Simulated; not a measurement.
# linear As chain: one chain at several levels of theory, part 2 of 4

How many channels does the linear As chain carry, and how sure is the answer?

DFT PBE, plane waves, PAW; relaxation of a chain's period (the session's first sound run).

So far. Step 2 (The relaxed wire, level PBE, cutoff 420 eV): The cell's length comes to 2.327 Å with no moment.

### 3. Bands of the perfect wire, level PBE, k-mesh 1×1×35

This step: DFT PBE, plane waves, PAW; channels and complex bands of a perfect chain.

At the relaxed period the Bloch states of the perfect chain are found at each energy: those that move forward count the open channels, and those that decay describe how a disturbance dies away inside the wire itself. An energy step of 0.035 eV is under the 0.039 eV that the program asks for its thermal average at 300 K.

input.yaml reads:

```yaml
crystal:
  lattice:
    - [7.5, 0.0, 0.0]
    - [0.0, 7.5, 0.0]
    - [0.0, 0.0, 2.3270618948]
  atoms:
    - { symbol: As, position: [0.5, 0.5, 0.0] }
kpoints:
  mp_grid: { grid: [1, 1, 35] }
  band_path: { path: ["Γ", Z], npoints: 60 }
scf:
  occupations: { method: fermi_dirac, width: 0.05 }
hamiltonian:
  xc: pbe
output:
  transmission:
    e_range: [-2, 2]
    de: 0.035
    kmesh: [1, 1]
    reduced_basis: true
    leads: [[0, 0]]
  dos: { projected: true, e_range: [-6, 4] }
  write_potential: true
  write_density: true
  volumetric_format: npy
  elf: true
```

Command:

```console
$ dft run input.yaml --threads 4 --pin off --max-ram 8192MiB --backend cpu --events-out ev --progress --plain --runs-dir out
```

Numbers of over 12 decimals in the logs are rounded to 6 here.

What it wrote:

```text
[...]
Crystal: 1 atoms, lattice volume = 130.897 Å³
Basis set: ecut = 420 eV, 2527 PW (Γ)
Bands: 12, of which v1, the nominal top of the filled ones, is band 8 counted from 1 (7 counted from 0)
Symmetry: 16 space group operations
[...]
k-points: 18 of 35
[...]
SCF iter   1: F=—  HF=-4855.039492 eV  |F-HF|=—  |Δ(HF+E_count)|=         —  Δρ=1.01e-3  dr2=3.16e-3  ethr=1.77e-3  ⟨swp⟩=5.9  Hψ=1264  notcnv=0
[...]
SCF iter   6: F=-4855.039789 eV  HF=-4855.039789 eV  |F-HF|=3.47e-9  |Δ(HF+E_count)|=   2.39e-7  Δρ=1.89e-6  dr2=4.49e-9  ethr=6.67e-10  ⟨swp⟩=5.1  Hψ=877  notcnv=0
SCF 1 converged in 6 iterations: F = -4855.039789 eV  dr2 = 4.49e-9
[...]
NSCF: frozen V_eff on 61 k-points
transmission: 3 of 18 steps passed
transmission: 6 of 18 steps passed
[...]
transmission: 18 of 18 steps passed
WARN: The output density's exchange-correlation potential varies sharply where the density is thin. Do not read a vacuum level from v_tot or v_xc, or from such a field of the output density. On a cell that repeats whose density bears no net charge and no dipole along the vacuum's axis use v_es (v_loc + v_h of the components); under efield.dipole_correction with no amplitude use v_es + v_field, which holds any externa [...]
SCF converged after 6 iterations
Free energy (F): -4855.039789 eV
[...]
Internal energy: -4855.032169 eV  (E = F + TS)
E sigma→0 (E₀):  -4855.035979 eV
Entropy (-TS):   -0.007620 eV (-7.620 meV/atom)
Fermi energy:    -2.713511 eV
[...]
--- Band table (eV; the first three rows and the last of 18) ---
  k-point 0: bands = [... 4 lower, -38.1393, -15.2223, -4.9140, -4.9140, 0.9433, 2.6330, 3.8263, 4.2441]
  k-point 1: bands = [... 4 lower, -38.1403, -15.2003, -4.8915, -4.8915, 0.9653, 2.6556, 3.8486, 4.2666]
  k-point 2: bands = [... 4 lower, -38.1434, -15.1344, -4.8239, -4.8239, 1.0311, 2.7231, 3.9156, 4.3340]
  k-point 17: bands = [... 4 lower, -38.0749, -8.9221, -7.6764, 0.0459, 0.0459, 4.9843, 4.9843, 7.4536]
--- Transmission ---
  basis      : 497 plane waves across, 3 finite elements along
  points     : 1, standing for a mesh of 1 x 1
  filling    : by the input's occupations and mesh, since the crystals that have channels conduct as metals do. If one of these is a semiconductor, that mesh has misplaced its level
  energies   : 115 from -2.000000 to 1.990000 eV about the Fermi level, 0.035000 eV apart; the leads are filled to 0.000000 eV, and channels, transmission and decay are at -0.005000 eV
  crystal 0  : As1, at the sites [0, 0], period 2.3271 Å: whole cells are its period
    offset         : up to 0.0000 Å between an atom of the period and one for which it stands
    filled         : 23.8 meV under the level at which it is neutral
    channels       : 3.000000e0 a spin
    conductance    : 4.1323e14 S/m² at 300 K; may be off by some 0.0 % by where its bands' edges are placed, 0.0 % from the distance to neutral
```

Run time: 6.3 s. Hardware: 4 threads of Arm Neoverse V2, shared host; peak memory 0.43 GiB.

The column dr2 measures how far the density is from self-consistency, as an energy; F and HF (Harris–Foulkes) agree once it is small.

This step gave:

| Quantity | Value |
| --- | --- |
| energy at zero smearing | -4855.0360 eV |
| channels at the energy nearest the Fermi level, one spin | 3 |
| conductance of the lead as this run defines it | 3.000 G₀ |
| band gap | 0 eV |

The open channels of the lead, one spin stays at 3 for energy from -2 to 1.99 eV.

The slowest values at each energy, most degenerate partners merged, listed up to 1.5 1/Å. Im kz of the slowest decaying states against energy, zero at the Fermi level:

| energy (eV) | decay 1 (Å⁻¹) | decay 2 (Å⁻¹) | decay 3 (Å⁻¹) | decay 4 (Å⁻¹) |
| --- | --- | --- | --- | --- |
| -2.0000 | 1.23 | 1.39 | - | - |
| -1.7550 | 1.20 | 1.37 | 1.49 | - |
| -1.5100 | 1.17 | 1.35 | 1.46 | 1.48 |
| -1.2650 | 1.15 | 1.32 | 1.44 | 1.46 |
| -0.9850 | 1.11 | 1.29 | 1.42 | 1.44 |
| -0.7400 | 1.08 | 1.27 | 1.39 | 1.42 |
| -0.4950 | 1.05 | 1.24 | 1.37 | 1.39 |
| -0.2500 | 1.02 | 1.22 | 1.34 | 1.37 |
| -0.0050 | 0.988 | 1.19 | 1.32 | 1.35 |
| 0.2400 | 0.955 | 1.16 | 1.30 | 1.32 |
| 0.4850 | 0.920 | 1.13 | 1.27 | 1.30 |
| 0.7650 | 0.879 | 1.10 | 1.24 | 1.27 |
| 1.0100 | 0.841 | 1.07 | 1.21 | 1.25 |
| 1.2550 | 0.801 | 1.04 | 1.19 | 1.22 |
| 1.5000 | 0.759 | 1.01 | 1.16 | 1.19 |
| 1.7450 | 0.715 | 0.976 | 1.13 | 1.17 |

The electronic bands at the labelled points (eV, zero at the Fermi level):

| point | band 6 | band 7 | band 8 | band 9 | band 10 | band 11 | band 12 |
| --- | --- | --- | --- | --- | --- | --- | --- |
| Γ | -12.51 | -2.20 | -2.20 | 3.66 | 5.35 | 6.54 | 6.96 |
| halfway | -10.81 | -0.52 | -0.52 | 3.01 | 5.45 | 7.07 | 8.25 |
| Z | -6.07 | -5.11 | 2.79 | 2.79 | 7.66 | 7.66 | 10.46 |

The electronic bands as a text plot (rows in eV, shown from -8.0 to 7.0 only):

```
    6.6 |**************   **  *******       ****
    6.0 |             ********         *****
    5.4 |*************        *********
    4.8 |                    ***
    4.2 |         ***********   ***
    3.5 |*********                 **
    2.9 |                            *                       ****
    2.3 |                             **               ******
    1.7 |                               **         ****
    1.0 |                                 **   ****
    0.4 |                                 *****
   -0.2 |                            *****    **
   -0.8 |                      ******           **
   -1.5 |              ********                   *
   -2.1 |**************                            **
   -2.7 |                                            **
   -3.3 |                                              ***
   -3.9 |                                                 **
   -4.6 |                                                   ***
   -5.2 |                                                      **
   -5.8 |                                                       *
   -6.4 |                                                    ***
   -7.1 |                                                 ***
   -7.7 |                                             ****
         Γ                                                      Z
```

Valence density in the ca plane at fractional y = 0.500, with atoms of As within 0.2 Å of it. It is the smooth field of the valence electrons, not physical close to the nuclei.

Ten steps, logarithmic in the rise over the least value, from '_' (0 e/Å³) to '@' (31 e/Å³), each cell a mean:
```
________________________
________________________
________________________
________________________
________________________
________________________
________________________
________________________
::..........__..........
====--::..........::--==
%%##**==::::::::::==**##
@@@@##++--::::::--++##@@
@@%%**==::::::::::==**%%
**++==--::......::--==++
::::::..............::::
......______________....
________________________
________________________
________________________
________________________
________________________
________________________
________________________
________________________
```
Columns run along c (2.3 Å), rows up along a (7.5 Å). Atoms in or near the plane, at fractional coordinates: As at (0.00, 0.50).

ELF in the ca plane at fractional y = 0.500, with atoms of As within 0.2 Å of it. It is the smooth field of the valence electrons, not physical close to the nuclei.

Values, 24 rows by 12 columns, each cell a mean:
```
0.00 0.00 0.00 0.00 0.00 0.00 0.00 0.00 0.00 0.00 0.00 0.00
0.01 0.01 0.01 0.00 0.00 0.00 0.00 0.00 0.00 0.00 0.01 0.01
0.03 0.03 0.03 0.02 0.02 0.02 0.01 0.02 0.02 0.02 0.03 0.03
0.10 0.09 0.08 0.06 0.05 0.04 0.04 0.04 0.05 0.06 0.08 0.09
0.22 0.21 0.18 0.14 0.11 0.09 0.08 0.09 0.11 0.14 0.18 0.21
0.43 0.41 0.36 0.29 0.22 0.18 0.16 0.18 0.22 0.29 0.36 0.41
0.62 0.60 0.54 0.46 0.36 0.28 0.25 0.28 0.36 0.46 0.54 0.60
0.73 0.72 0.69 0.62 0.51 0.41 0.37 0.41 0.51 0.62 0.69 0.72
0.71 0.71 0.69 0.66 0.59 0.50 0.46 0.50 0.59 0.66 0.69 0.71
0.60 0.62 0.65 0.64 0.60 0.55 0.53 0.55 0.60 0.64 0.65 0.62
0.30 0.33 0.44 0.57 0.59 0.55 0.54 0.55 0.59 0.57 0.44 0.33
0.36 0.22 0.27 0.48 0.57 0.55 0.54 0.55 0.57 0.48 0.27 0.22
0.26 0.25 0.36 0.53 0.58 0.55 0.55 0.55 0.58 0.53 0.36 0.25
0.49 0.51 0.58 0.62 0.60 0.55 0.54 0.55 0.60 0.62 0.58 0.51
0.70 0.70 0.69 0.66 0.60 0.53 0.49 0.53 0.60 0.66 0.69 0.70
0.73 0.73 0.70 0.64 0.55 0.44 0.40 0.44 0.55 0.64 0.70 0.73
0.68 0.67 0.62 0.53 0.42 0.33 0.30 0.33 0.42 0.53 0.62 0.67
0.49 0.48 0.42 0.35 0.27 0.21 0.19 0.21 0.27 0.35 0.42 0.48
0.30 0.28 0.25 0.20 0.15 0.12 0.11 0.12 0.15 0.20 0.25 0.28
0.13 0.12 0.11 0.09 0.07 0.06 0.05 0.06 0.07 0.09 0.11 0.12
0.05 0.05 0.04 0.03 0.03 0.02 0.02 0.02 0.03 0.03 0.04 0.05
0.01 0.01 0.01 0.01 0.01 0.01 0.01 0.01 0.01 0.01 0.01 0.01
0.00 0.00 0.00 0.00 0.00 0.00 0.00 0.00 0.00 0.00 0.00 0.00
0.00 0.00 0.00 0.00 0.00 0.00 0.00 0.00 0.00 0.00 0.00 0.00
```
Columns run along c (2.3 Å), rows up along a (7.5 Å). Atoms in or near the plane, at fractional coordinates: As at (0.00, 0.50).

Electrostatic potential energy in the ca plane at fractional y = 0.500, with atoms of As within 0.2 Å of it. With pseudopotentials it is smooth inside the atoms' cores, unlike the true potential.

Values in eV, 24 rows by 12 columns, each cell a mean:
```
  2   2   2   2   2   2   2   2   2   2   2   2
  2   2   2   2   2   2   2   2   2   2   2   2
  2   2   2   2   2   2   2   2   2   2   2   2
  2   2   2   2   2   2   2   2   2   2   2   2
  2   2   2   2   2   2   2   2   2   2   2   2
  2   2   2   2   2   2   2   2   2   2   2   2
  1   1   1   1   2   2   2   2   2   1   1   1
 -2  -2  -1  -1   0   1   1   1   0  -1  -1  -2
-12 -12  -9  -6  -3  -2  -1  -2  -3  -6  -9 -12
-17 -18 -20 -17 -11  -6  -4  -6 -11 -17 -20 -18
  1   0  -8 -19 -20 -12  -8 -12 -20 -19  -8   0
  2   2   2 -14 -21 -16 -10 -16 -21 -14   2   2
  2   2  -3 -17 -21 -14  -9 -14 -21 -17  -3   2
-10 -12 -18 -20 -15  -8  -6  -8 -15 -20 -18 -12
-17 -17 -14 -10  -5  -3  -2  -3  -5 -10 -14 -17
 -5  -4  -3  -2  -1   0   0   0  -1  -2  -3  -4
  0   0   0   1   1   1   1   1   1   1   0   0
  2   2   2   2   2   2   2   2   2   2   2   2
  2   2   2   2   2   2   2   2   2   2   2   2
  2   2   2   2   2   2   2   2   2   2   2   2
  2   2   2   2   2   2   2   2   2   2   2   2
  2   2   2   2   2   2   2   2   2   2   2   2
  2   2   2   2   2   2   2   2   2   2   2   2
  2   2   2   2   2   2   2   2   2   2   2   2
```
Columns run along c (2.3 Å; values clipped at the 3rd and 97th percentile), rows up along a (7.5 Å). Atoms in or near the plane, at fractional coordinates: As at (0.00, 0.50).

By hand: the program gives 4.1323 × 10^14 S/m² over the cell's cross-section of 56.25 Å² = 5.625 × 10^-19 m², so one cell conducts 2.324 × 10^-4 S. Divided by G0 = 2e²/h = 7.748 × 10^-5 S this is 3.00 G0, a resistance of 4.30 kΩ.

At the computed energy nearest the Fermi level there are 3 channels a spin, and the thermal average gives 3.00 G₀.

### 4. The relaxed wire

This step: DFT RPBE, plane waves, PAW; relaxation of a chain's period.

The relaxation is repeated under another functional. RPBE strengthens the exchange enhancement and tends to longer, weaker bonds than PBE.

input.yaml reads:

```yaml
crystal:
  lattice:
    - [7.5, 0.0, 0.0]
    - [0.0, 7.5, 0.0]
    - [0.0, 0.0, 2.2134]
  atoms:
    - { symbol: As, position: [0.5, 0.5, 0.0], spin: 0.3 }
magnetization:
  spin_polarized: true
kpoints:
  mp_grid: { grid: [1, 1, 37] }
scf:
  occupations: { method: fermi_dirac, width: 0.05 }
hamiltonian:
  xc: rpbe
relax:
  cell: { fix: [a, b, alpha, beta, gamma] }
  max_steps: 60
```

What it wrote:

```text
[...]
Crystal: 1 atoms, lattice volume = 124.504 Å³
Basis set: ecut = 420 eV, 2463 PW (Γ), exchange–correlation on 108×108×30 points (8 copies of the dense FFT grid, shifted against one another)
Bands: 12, of which v1, the nominal top of the filled ones, is band 8 counted from 1 (7 counted from 0)
Symmetry: 16 space group operations
[...]
0.133896       0.000000       0.000000
        0.000000       0.133896       0.000000
        0.000000       0.000000      -0.008905
  P = ⅓ Tr σ = 0.0863 GPa (0.863 kbar)
--- Relaxed structure (5 steps of the walk, 5 accepted, 1 SCFs on fresh bases) ---
[...]
cell:  # Å, volume = 132.1933 Å³
    - [7.5, 0.0, 0.0]
    - [0.0, 7.5, 0.0]
    - [0.0, 0.0, 2.350104]
  atoms:
    - { symbol: As, position: [0.500000, 0.500000, 0.0] }
[key lines of the parts left out:]
SCF converged after 5 iterations
Magnetization: -0.0000 μB (7.5000 up, 7.5000 down)
Free energy (F): -4861.047813 eV
Fermi energy:    -2.603199 eV
```

Elapsed: 5.9 s, on 4 threads; peak memory 0.39 GiB.

Step by step:

| step | energy less that of the first step (eV) | largest force component (eV/Å) | pressure (GPa) | volume (Å³) |
| --- | --- | --- | --- | --- |
| 1 | 0.0000 | 0.0000 | 2.06 | 124.50 |
| 2 | -0.1078 | 0.0000 | 0.42 | 129.79 |
| 3 | -0.1125 | 0.0000 | 0.24 | 130.86 |
| 4 | -0.1141 | 0.0000 | 0.12 | 131.90 |
| 5 | -0.1142 | 0.0000 | 0.08 | 132.19 |
| 6* | -0.1144 | 0.0000 | 0.09 | 132.19 |

Relaxation steps marked * repeat the geometry before them on a plane-wave basis chosen anew for their cell, so energy and pressure can jump there.

| cell as run | before | after | change |
| --- | --- | --- | --- |
| c (Å) | 2.213 | 2.350 | +6.2 % |

The relaxed structure:

```cif
data_structure
_symmetry_space_group_name_H-M 'P 1'
_symmetry_Int_Tables_number 1
_cell_length_a 7.5000
_cell_length_b 7.5000
_cell_length_c 2.3501
_cell_angle_alpha 90.000
_cell_angle_beta 90.000
_cell_angle_gamma 90.000
_cell_volume 132.19
loop_
_atom_site_label
_atom_site_type_symbol
_atom_site_fract_x
_atom_site_fract_y
_atom_site_fract_z
_atom_site_occupancy
As1 As 0.50000 0.50000 0.00000 1
```

The cell's length comes to 2.350 Å, +1.0 % against the first run, with no moment.

The cell grew by 6.2 % in its periodic edges.

### 5. The wire at its relaxed period, level RPBE, k-mesh 1×1×35

This step: DFT RPBE, plane waves, PAW; channels and complex bands of a perfect chain.

The channels are counted again under RPBE, at the period that it gave.

input.yaml reads:

```yaml
crystal:
  lattice:
    - [7.5, 0.0, 0.0]
    - [0.0, 7.5, 0.0]
    - [0.0, 0.0, 2.3501037745]
  atoms:
    - { symbol: As, position: [0.5, 0.5, 0.0] }
kpoints:
  mp_grid: { grid: [1, 1, 35] }
  band_path: { path: ["Γ", Z], npoints: 60 }
scf:
  occupations: { method: fermi_dirac, width: 0.05 }
hamiltonian:
  xc: rpbe
output:
  transmission:
    e_range: [-2, 2]
    de: 0.035
    kmesh: [1, 1]
    reduced_basis: true
    leads: [[0, 0]]
  dos: { projected: true, e_range: [-6, 4] }
```

What it wrote:

```text
[...]
Crystal: 1 atoms, lattice volume = 132.193 Å³
Basis set: ecut = 420 eV, 2583 PW (Γ)
Bands: 12, of which v1, the nominal top of the filled ones, is band 8 counted from 1 (7 counted from 0)
Symmetry: 16 space group operations
[...]
k-points: 18 of 35
[...]
k-point 17: bands = [... 4 lower, -38.0529, -8.9518, -7.5721, -0.0104, -0.0104, 4.9854, 4.9854, 7.2700]
--- Transmission ---
  basis      : 497 plane waves across, 3 finite elements along
  points     : 1, standing for a mesh of 1 x 1
[...]
crystal 0  : As1, at the sites [0, 0], period 2.3501 Å: whole cells are its period
[...]
filled         : 4.9 meV under the level at which it is neutral
    channels       : 3.000000e0 a spin
[...]
[key lines of the parts left out:]
SCF converged after 6 iterations
Free energy (F): -4861.054929 eV
Fermi energy:    -2.667511 eV
```

Wall time 6.3 s (4 threads); peak memory 0.44 GiB; 22 s of CPU time.

The open channels of the lead, one spin stays at 3 for energy from -2 to 1.99 eV.

At the computed energy nearest the Fermi level there are 3 channels a spin, and the thermal average gives 3.00 G₀.

### 6. The relaxed wire

This step: DFT LDA, plane waves, PAW; relaxation of a chain's period.

The relaxation is repeated under another functional. LDA has no gradient terms and tends to overbind, so it marks the short end of the likely bond lengths.

input.yaml reads:

```yaml
crystal:
  lattice:
    - [7.5, 0.0, 0.0]
    - [0.0, 7.5, 0.0]
    - [0.0, 0.0, 2.2134]
  atoms:
    - { symbol: As, position: [0.5, 0.5, 0.0], spin: 0.3 }
magnetization:
  spin_polarized: true
kpoints:
  mp_grid: { grid: [1, 1, 37] }
scf:
  occupations: { method: fermi_dirac, width: 0.05 }
hamiltonian:
  xc: lda
relax:
  cell: { fix: [a, b, alpha, beta, gamma] }
  max_steps: 60
```

What it wrote:

```text
[...]
Crystal: 1 atoms, lattice volume = 124.504 Å³
Basis set: ecut = 420 eV, 2463 PW (Γ)
Bands: 12, of which v1, the nominal top of the filled ones, is band 8 counted from 1 (7 counted from 0)
Symmetry: 16 space group operations
[...]
k-points: 19 of 37
[...]
Starting moments: Σ|m| = 0.3 μB on 1 of 1 site
[...]
0.121165       0.000000       0.000000
        0.000000       0.121165       0.000000
        0.000000       0.000000       0.005196
  P = ⅓ Tr σ = 0.0825 GPa (0.825 kbar)
--- Relaxed structure (4 steps of the walk, 4 accepted, 1 SCFs on fresh bases) ---
[...]
cell:  # Å, volume = 128.4567 Å³
    - [7.5, 0.0, 0.0]
    - [0.0, 7.5, 0.0]
    - [0.0, 0.0, 2.283674]
  atoms:
    - { symbol: As, position: [0.5, 0.5, 0.0] }
[key lines of the parts left out:]
SCF converged after 5 iterations
Magnetization: -0.0000 μB (7.5000 up, 7.5000 down)
Free energy (F): -4772.251665 eV
Fermi energy:    -2.778903 eV
```

Wall time 4 s (4 threads); peak memory 0.36 GiB.

Relaxation path:

| step | energy less that of the first step (eV) | largest force component (eV/Å) | pressure (GPa) | volume (Å³) |
| --- | --- | --- | --- | --- |
| 1 | 0.0000 | 0.0000 | 1.29 | 124.50 |
| 2 | -0.0411 | 0.0000 | 0.26 | 127.76 |
| 3 | -0.0423 | 0.0000 | 0.11 | 128.34 |
| 4 | -0.0423 | 0.0000 | 0.08 | 128.46 |
| 5* | -0.0424 | 0.0000 | 0.08 | 128.46 |

Relaxation steps marked * repeat the geometry before them on a plane-wave basis chosen anew for their cell, so energy and pressure can jump there.

| cell as run | before | after | change |
| --- | --- | --- | --- |
| c (Å) | 2.213 | 2.284 | +3.2 % |

Final coordinates:

```xyz
1
Lattice="7.5000 0.0000 0.0000 0.0000 7.5000 0.0000 0.0000 0.0000 2.2837" Properties=species:S:1:pos:R:3
As    3.7500    3.7500    0.0000
```

The cell's length comes to 2.284 Å, -1.9 % against the first run, with no moment.

The cell grew by 3.2 % in its periodic edges.

### 7. The wire at its relaxed period, level LDA, k-mesh 1×1×36

This step: DFT LDA, plane waves, PAW; channels and complex bands of a perfect chain.

The channels are counted again under LDA, at the period that it gave.

input.yaml reads:

```yaml
crystal:
  lattice:
    - [7.5, 0.0, 0.0]
    - [0.0, 7.5, 0.0]
    - [0.0, 0.0, 2.2836741261]
  atoms:
    - { symbol: As, position: [0.5, 0.5, 0.0] }
kpoints:
  mp_grid: { grid: [1, 1, 36] }
  band_path: { path: ["Γ", Z], npoints: 60 }
scf:
  occupations: { method: fermi_dirac, width: 0.05 }
hamiltonian:
  xc: lda
output:
  transmission:
    e_range: [-2, 2]
    de: 0.035
    kmesh: [1, 1]
    reduced_basis: true
    leads: [[0, 0]]
  dos: { projected: true, e_range: [-6, 4] }
```

What it wrote:

```text
[...]
Crystal: 1 atoms, lattice volume = 128.457 Å³
Basis set: ecut = 420 eV, 2511 PW (Γ)
Bands: 12, of which v1, the nominal top of the filled ones, is band 8 counted from 1 (7 counted from 0)
Symmetry: 16 space group operations
[...]
k-points: 19 of 36
[...]
k-point 18: bands = [... 4 lower, -38.3303, -8.7831, -8.1790, 0.0911, 0.0911, 4.8894, 4.8894, 7.9028]
--- Transmission ---
  basis      : 497 plane waves across, 3 finite elements along
  points     : 1, standing for a mesh of 1 x 1
[...]
crystal 0  : As1, at the sites [0, 0], period 2.2837 Å: whole cells are its period
[...]
filled         : 29.9 meV under the level at which it is neutral
    channels       : 3.000000e0 a spin
[...]
[key lines of the parts left out:]
SCF converged after 6 iterations
Free energy (F): -4772.248267 eV
Fermi energy:    -2.858984 eV
```

Elapsed: 6.3 s, on 4 threads; peak memory 0.42 GiB; 21 s of CPU time.

The open channels of the lead, one spin stays at 3 for energy from -2 to 1.99 eV.

At the computed energy nearest the Fermi level there are 3 channels a spin, and the thermal average gives 3.00 G₀.

(Part 2 of 4 ends here.)

[Logs are printed without paths, hosts, clocks, repeated set-up lines and the standing remarks that a program may print on its own settings, such as how far it seeks lower states.]

[Hosts, paths, dates, database ids (printed as entryN), source tags and the programs' standing remarks are cut or masked in the printed files.]
